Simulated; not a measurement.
A generator proposed this cell of LiSi₂N₂.

```xyz
5
Lattice="-1.8588 1.8588 4.3131 1.8588 -1.8588 4.3131 1.8588 1.8588 -4.3131" Properties=species:S:1:pos:R:3 pbc="T T T"
Li    0.0000    0.0000    0.0000
Si    0.0000    0.0000    3.1313
Si    0.0000    0.0000    5.4949
N     0.0000    1.8588    2.1566
N     1.8588    0.0000    2.1566
```

Method: DFT PBE, scalar-relativistic, plane waves, PAW. Settings: cutoff 420 eV, Γ-centred mesh 6×6×6 on the computed 5-atom cell, Gaussian smearing of 0.10 eV; no spin polarisation.

Energies over the elements count from the elements' standard structures at the same level (N₂ as a molecule), with no fitted energy shifts.

Question: Estimate its pressure, forces and energy as it stands.

Answer: The pressure is -19.2 GPa (the mean over three directions, positive in compression), the largest force is 3.91 eV/Å, and the energy is +0.22 eV/atom against the elements. The shortest distance is 2.10 Å.

Question: Is it a good guess?

Answer: A rough one: relaxing gains about 0.36 eV/atom (the start's value is from the coarse mesh, so the gain is rough) in 16 ionic steps and ends at −0.15 eV/atom on the finer mesh. The symmetry stays I4/mmm (No. 139). The volume per atom shrinks by 15.8 %, from 11.9 to 10.0 Å³. The shortest distance goes from 2.10 Å (Si–N) to 1.95 Å (Si–N). The ratio c/a of the conventional cell changes by a factor of 0.88. Conventional cell: a = 3.662 Å, c = 7.487 Å. Around Li lie 2 Si at 2.53 Å, 8 N at 2.62 Å and 8 Si at 2.86 Å; Si is surrounded by 4 N at 1.95 Å, 1 Si at 2.43 Å, 1 Li at 2.53 Å and 4 Li at 2.86 Å; N has 4 Si at 1.95 Å, 4 N at 2.59 Å and 4 Li at 2.62 Å.

The last run used a 14×14×14 mesh for its 5-atom cell and Gaussian smearing of 0.10 eV. An odd number of electrons in the primitive cell allows no gap without spin; a larger cell or a magnetic state could open one. The relaxation can't lower the symmetry of the start, and the grade says only how near the guess is to its own end. A later test with randomly moved atoms led to a structure 215 meV/atom lower, so this end is a saddle point or a shallow minimum.

Wall times with 5 atoms in the input, where recorded: PBE single point (3 runs), 1.1 to 4.6 s each; PBE cell relaxation (2 runs), 10 to 47 s each. They ran on one thread of Intel Xeon 6975P-C (Granite Rapids). Launch command: `dft run input.yaml --threads 1 --pin off --max-ram 2560MiB --backend cpu --events-out ev --progress --plain --runs-dir out`. This isn't a like-for-like benchmark. The hosts were shared, so the times are rough. The program was a development build.
